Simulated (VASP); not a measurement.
Wanted: the native input for a VASP 6.6.1 run.

```
Task                   : single point
Functional             : PBEsol
Potentials or basis    : VASP PAW PBE potentials, release 64 (C, Si, H)
Cutoff                 : 450 eV
k mesh                 : 8 × 8 × 1
Occupations            : gaussian, width 0.05 eV
Spin                   : no spin polarisation
Further INCAR settings : ALGO = Normal; EDIFF = 1e-06
```

The structure of Si2HC2 lies in POSCAR:

```
Si2HC2
1.0
    3.0800000000      0.0000000000      0.0000000000
   -1.5400000000      2.6673580000      0.0000000000
    0.0000000000      0.0000000000     23.7900000000
C Si H
4 4 2
Direct
    1.0000000000      1.0000000000      0.3207920000
    0.3333330000      0.6666670000      0.4250820000
    0.6666670000      0.3333330000      0.5313270000
    0.3333330000      0.6666670000      0.6370710000
    0.3333330000      0.6666670000      0.3457160000
    0.6666670000      0.3333330000      0.4517000000
    0.3333330000      0.6666670000      0.5576380000
    0.0000000000      0.0000000000      0.6629990000
    0.0000000000      0.0000000000      0.7263100000
    0.0000000000      0.0000000000      0.2741110000
```

One way to write it, as run:

INCAR

```
  ALGO = Normal
  EDIFF = 1E-6
  ENCUT = 450
  GGA = PS
  ISIF = 2
  ISMEAR = 0
  LASPH = T
  LCHARG = F
  LREAL = F
  LWAVE = F
  NELM = 60
  PREC = Accurate
  SIGMA = 0.05
```

KPOINTS

```
k-points
0
Gamma
  8 8 1
```

Potentials or basis: VASP PAW PBE potentials, release 64 (C, Si, H).

Run with:

```sh
$ cat potpaw_PBE.64/C/POTCAR potpaw_PBE.64/Si/POTCAR potpaw_PBE.64/H/POTCAR > POTCAR
$ mpirun -np 1 vasp_std > vasp.out
```

Results of the run:

```json
{
 "Largest force": "0.008 eV/Å",
 "Band gap on the k mesh": "2.41 eV, indirect (least direct gap 3.65 eV)"
}
```

Caveat: the PAW data sets were made with another functional, which shifts forces and pressure a little.

Run time: 50 s on 1 thread of Intel(R) Xeon(R) Platinum 8375C CPU @ 2.90GHz (Ice Lake), with other jobs on the host, peak memory 0.3 GiB.
